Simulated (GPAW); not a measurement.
CsRe, 2 atoms in the cell. It takes space group F-43m (No. 216, cubic). Conventional cell: a = 6.845 Å, b = 6.845 Å, c = 6.845 Å, α = 90.00°, β = 90.00°, γ = 90.00°. Cs (site symmetry -43m) has 4 Re at 2.96 Å as nearest neighbours. Around Re (site symmetry -43m) lie 4 Cs at 2.96 Å. The cell was built by a generator and needn't be a form met in nature.

| Property | Result |
| --- | --- |
| Program | GPAW 26.7.0 |
| Task | single point |
| Functional | PBE |
| Potentials or basis | GPAW PAW data sets (gpaw-data 1.2.1) |
| Cutoff | 600 eV |
| Basis | pw |
| k mesh | 7 × 7 × 7 |
| Occupations | fermi-dirac, width 0.05 eV |
| Spin | no spin polarisation |
| Maxiter | 150 |

Potentials or basis: GPAW PAW data sets (gpaw-data 1.2.1), pw.

Run with:

```bash
$ OMP_NUM_THREADS=1 python run.py
```

Hardware: 1 thread of Arm Neoverse V2, with other jobs on the host.

Task: Estimate the wall time of this run.

Result: It took 23 s on 1 thread of Arm Neoverse V2 (shared host), peak memory 0.18 GiB. Counts: scf iterations 11, plane waves 2698, bands 22, k points 20.
